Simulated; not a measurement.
# Cs$_{2}$HfCl$_{6}$: settings compared

Run with:

```bash
dft run input.yaml --threads 1 --pin off --max-ram 2560MiB --backend cpu --events-out ev --progress --plain --runs-dir out
```

The input file (plane waves):

```yaml
crystal:
  lattice:
    - [0.0, 5.234108, 5.234108]
    - [5.234108, 0.0, 5.234108]
    - [5.234108, 5.234108, 0.0]
  atoms:
    - { symbol: Cl, position: [0.7563, 0.2437, 0.2437] }
    - { symbol: Cl, position: [0.2437, 0.7563, 0.2437] }
    - { symbol: Cl, position: [0.2437, 0.7563, 0.7563] }
    - { symbol: Cl, position: [0.7563, 0.2437, 0.7563] }
    - { symbol: Cl, position: [0.2437, 0.2437, 0.7563] }
    - { symbol: Cl, position: [0.7563, 0.7563, 0.2437] }
    - { symbol: Hf, position: [0.0, 0.0, 0.0] }
    - { symbol: Cs, position: [0.25, 0.25, 0.25] }
    - { symbol: Cs, position: [0.75, 0.75, 0.75] }
  symmetry: { tolerance: 0.0003 }
kpoints:
  mp_grid: { grid: [3, 3, 3], shift: [0, 0, 0] }
magnetization:
  spin_polarized: false
scf:
  occupations: { method: fermi_dirac, width: 0.1065 }
hamiltonian:
  pseudopotentials: { kind: paw }
  xc: pbe
basis:
  ecutwfc: 420
output:
  forces: true
  stress: true
  eigenvalues: true
```

Origin of the cell: a known structure type with other elements, at an estimated volume, so it need not be a known compound.

Output of this run (shortened):

```
SCF iter   1: F=—  HF=-33557.899735 eV  Δρ=5.09e-4  dr2=3.57e-4
SCF iter   2: F=—  HF=-33557.902602 eV  Δρ=2.73e-4  dr2=2.69e-4
SCF iter   3: F=—  HF=-33557.902646 eV  Δρ=1.29e-4  dr2=3.39e-5
SCF iter   4: F=—  HF=-33557.902566 eV  Δρ=3.70e-5  dr2=4.51e-6
SCF iter   5: F=—  HF=-33557.902569 eV  Δρ=2.43e-5  dr2=2.88e-6
SCF iter   6: F=—  HF=-33557.902569 eV  Δρ=9.49e-6  dr2=2.83e-7
SCF iter   7: F=-33557.902569 eV  HF=-33557.902569 eV  Δρ=1.63e-6  dr2=1.07e-8
SCF 1 converged in 7 iterations: F = -33557.902569 eV  dr2 = 1.07e-8
SCF converged after 7 iterations
Free energy (F): -33557.902569 eV
Harris-Foulkes:  -33557.902569 eV  (|F-HF|=5.68e-9)
Internal energy: -33557.902569 eV  (E = F + TS)
E sigma→0 (E₀):  -33557.902569 eV
Entropy (-TS):   -0.000000 eV (-0.000 meV/atom)
Fermi energy:    4.442698 eV
--- Per-component energies (eV) ---
  E_band       = -583.863707
  E_kinetic    = 1663.198063
  E_local      = -11368.057091  (includes V_loc(G=0)·N_el)
  E_nonlocal   = -1013.570523
  E_hartree    = 4988.152634
  E_xc         = -1289.517356
  E_vxc        = -1248.470618  (∫ρ·V_xc dr)
  E_paw        = -21013.798271  (= ΣΔE_a)
  E_vpaw       = 1406.736552  (= ΣTr[D̂ρ^β])
  E_aug_tail   = 0.000535  (compensation charges beyond the density's cutoff)
  E_ewald      = -5524.310560
  E_smearing   = -0.000000  (= −TS)
  Σ components = -33557.902569   (vs F -33557.902569, Δ=0.00e0)
--- Forces (eV/Å), atoms counted from 1 ---
  atom   1  Cl    -0.977428    -0.000000     0.000000
  atom   2  Cl    -0.000000    -0.977428     0.000000
  atom   3  Cl     0.977428    -0.000000    -0.000000
  atom   4  Cl    -0.000000     0.977428     0.000000
  atom   5  Cl     0.000000     0.000000    -0.977428
  atom   6  Cl     0.000000     0.000000     0.977428
  atom   7  Hf     0.000000    -0.000000    -0.000000
  atom   8  Cs    -0.000000     0.000000    -0.000000
  atom   9  Cs     0.000000     0.000000     0.000000
  max |Σ_I F_I| component: 1.18e-16 eV/Å
--- Stress (GPa, compression-positive) ---
       -1.560284      -0.000000      -0.000000
        0.000000      -1.560284       0.000000
        0.000000       0.000000      -1.560284
  P = ⅓ Tr σ = -1.5603 GPa (-15.603 kbar)
```

The same input was run again with these changes:

1. `scf.mixing.preconditioner` default → none
2. `hamiltonian.pseudopotentials` { kind: paw } → { kind: paw, source: jth }; `scf.occupations.width` 0.1065 → default; `scf.occupations.method` fermi_dirac → tetrahedron_uncorrected
3. `hamiltonian.dispersion` default → d3bjatm; `basis.ecutwfc` 420 → "800 eV"
4. `hamiltonian.dispersion` default → d4; `basis.ecutwfc` 420 → "400 eV"

| run | end | SCF iterations | P (GPa) | max force component (eV/Å) | moment (μB) | ΔE(σ→0) (meV/atom) |
| --- | --- | --- | --- | --- | --- | --- |
| base | converged | 7 | -1.56 | 0.977 | – | 0 |
| 1 | converged | 6 | -1.56 | 0.977 | – | 0.00 |
| 2 | converged | 10 | -1.65 | 1.022 | – | – |
| 3 | converged | 7 | -2.47 | 0.975 | – | – |
| 4 | converged | 7 | -2.36 | 0.976 | – | – |

Energies are compared only where functional, datasets, charge and starting cell are the same.

Caveats of the base run: no spin-orbit coupling, though heavy elements are present.

Run 2: the cutoff lies below the datasets' advice.
Run 4: the cutoff lies below the datasets' advice.

The base run ran for 5.6 s on 1 thread of Intel(R) Xeon(R) Platinum 8375C CPU @ 2.90GHz (Ice Lake) (shared host), peak memory 0.58 GiB, from the program's own first density.
